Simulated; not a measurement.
# 6 guesses for SiP5 and where they end

All numbers below come from DFT PBE, scalar-relativistic, plane waves, PAW. All cells share a 420 eV cutoff and Γ-centred k meshes spaced about 0.3 Å⁻¹ or finer (0.25 for metals, 2π included). No spin polarisation in the final relaxations.

Each guess was relaxed in cell and atoms at zero pressure, within the symmetry of its start. All energies are static (0 K, no zero-point motion). Coordination counts P atoms around Si (those within 1.25 times the shortest such distance or 1.15 times the sum of covalent radii; a plus sign parts nearer from farther groups).

```csv
guess,made from,start group,V start (Å³/atom),end group,V end (Å³/atom),coordination at the end,gap on mesh (eV),E over the lowest end (meV/atom)
1,a cell proposed by chemical analogy,P-3m1,18.3,P-3m1,21.6,Si 3,0,0
2,BaBi5 type,P2/m,21.2,P2/m,15.3,Si 6,0,80
3,a cell proposed by chemical analogy,C2/m,18.3,C2/m,20.5,Si 2,0.13,136
4,a cell proposed by chemical analogy,P3m1,18.3,P3m1,16.9,Si 3+3,0,56
5,a cell proposed by chemical analogy,Cm,18.3,Cm,16.5,Si 3+3,0,43
6,a cell proposed by chemical analogy,P-31m,18.3,?,?,?,?,?
```

Guess 6 as it starts:

```yaml
crystal:
  lattice:
    - [5.98000, 0.00000, 0.00000]
    - [-2.99000, 5.17883, 0.00000]
    - [0.00000, 0.00000, 7.10000]
  atoms:
    - { symbol: Si, position: [0.00000, 0.00000, 0.16500] }
    - { symbol: Si, position: [0.00000, 0.00000, 0.83500] }
    - { symbol: P, position: [0.33333, 0.66667, 0.79500] }
    - { symbol: P, position: [0.00000, 0.66670, 0.64000] }
    - { symbol: P, position: [0.66667, 0.33333, 0.79500] }
    - { symbol: P, position: [0.66670, 0.00000, 0.64000] }
    - { symbol: P, position: [0.33330, 0.33330, 0.64000] }
    - { symbol: P, position: [0.33333, 0.66667, 0.20500] }
    - { symbol: P, position: [0.00000, 0.33330, 0.36000] }
    - { symbol: P, position: [0.66667, 0.33333, 0.20500] }
    - { symbol: P, position: [0.66670, 0.66670, 0.36000] }
    - { symbol: P, position: [0.33330, 0.00000, 0.36000] }
```

**Question.** Predict the end of this guess and its energy over the lowest end.

**Answer.** It ends in space group P-31m (No. 162), with a = 5.849 Å, c = 8.674 Å, 21.4 Å³/atom and no gap; its coordination is Si 3. It lies 90 meV/atom over the lowest end, above guess 2 and below guess 3. Counting P atoms around Si, this end and the lowest (guess 1) both have Si 3. This end holds P–P nets (shortest 2.25 Å); the lowest (guess 1) holds Si–Si pairs (shortest 2.35 Å) and P–P nets (shortest 2.30 Å).

```cif
data_structure
_symmetry_space_group_name_H-M 'P-31m'
_symmetry_Int_Tables_number 162
_cell_length_a 5.8489
_cell_length_b 5.8489
_cell_length_c 8.6735
_cell_angle_alpha 90.000
_cell_angle_beta 90.000
_cell_angle_gamma 120.000
_cell_volume 256.96
loop_
_atom_site_label
_atom_site_type_symbol
_atom_site_symmetry_multiplicity
_atom_site_Wyckoff_symbol
_atom_site_fract_x
_atom_site_fract_y
_atom_site_fract_z
_atom_site_occupancy
Si1 Si 2 e 0.00000 0.00000 0.15540 1
P1 P 4 h 0.33333 0.66667 0.82229 1
P2 P 6 k 0.00000 0.66978 0.69443 1
```

The zero of energy is the elements' standard structures at the same level; no fitted shifts are applied. The references include black phosphorus.

**Question.** Is the lowest end bound against the elements?

**Answer.** Too close to call: its formation energy is −0.02 eV/atom. The formation energy is too near zero to say whether this cell lies below the elements.

The k mesh leaves some 4 meV/atom of noise in the energy of each metallic cell. No dispersion correction is applied, so the spacing and binding between layers, chains or molecules are poorly described (P-3m1, P3m1, P-31m, C2/m), and this can change margins and order among such cells. Kohn–Sham gaps at this level usually fall short of measured ones. The zero gap of P-31m may come from the functional, which often closes small gaps, or the cell may be a true semimetal. In Cm, P3m1, P2/m an odd number of electrons in the primitive cell allows no gap without spin; a larger cell or a magnetic state could open one. A magnetic state wasn't ruled out in cells without spin, among them Cm, P3m1, P2/m. The reference form of P is held partly by dispersion forces, which this level lacks. With atoms moved at random, P-3m1 and Cm came back. Without a clear test, and held by symmetry: P3m1, P2/m, P-31m and C2/m. A lower structure may well exist outside this small set. Some structure types and database cells were kept out of the candidates from the start, so a known form may be missing.

Run times: 12 of the runs behind this (PBE cell relaxation; inputs of 6 to 12 atoms) took 32 s to 16 min of wall time each (median 1.9 min), on one thread of Intel Xeon at 2.5 GHz (Skylake/Cascade Lake). Launch command: `dft run input.yaml --threads 1 --pin off --max-ram 2560MiB --backend cpu --events-out ev --progress --plain --runs-dir out`. The hosts were shared, and the program was a development build.
